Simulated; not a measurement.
KY3F10 — electrostatic potentials at the F nuclei

Cell: a diffraction structure from the COD, ions relaxed with PBE at fixed cell.

Space group Fm-3m (No. 225); a = 11.5439 Å.

```csv
site,Wyckoff,site symmetry,x,y,z
K,8c,-43m,0.7500,0.7500,0.7500
Y,24e,4m.m,0.7596,0.5000,0.5000
F9,32f,.3m,0.8875,0.8875,0.8875
F17,48i,m.m2,0.5000,0.6660,0.6660
```

One atom of each set is listed; the run and its k-mesh use a cell of 28 atoms with edges of 8.16, 8.16, 8.16 Å.

The numbers come from a DFT calculation (PBE, plane waves and PAW, scalar-relativistic, 420 eV cutoff, Γ-centred 3×3×3 k-points, fixed occupations).

The potential at a nucleus is that of all electrons and the other nuclei. A higher potential binds the core electrons more strongly, so differences between sites of one element are the initial-state part of core-level shifts.

(1) Rank the F sites by the potential at the nucleus, lowest first, and give each against the lowest.
A. F17: 2 Y at 2.20 Å, angle 149°; also 2 K at 3.20 Å
B. F9: 3 Y at 2.36 Å, 1 K at 2.75 Å

Results:

(1) A (0.00 V), B (0.64 V).

The run behind this (28 atoms in its input) took 9.2 min of wall time on one thread of Arm Neoverse V1. Launch command: `dft run input.yaml --threads 1 --pin off --max-ram 3072MiB --backend cpu --events-out ev --progress --plain --runs-dir out`. The host was shared, and the program was a development build.
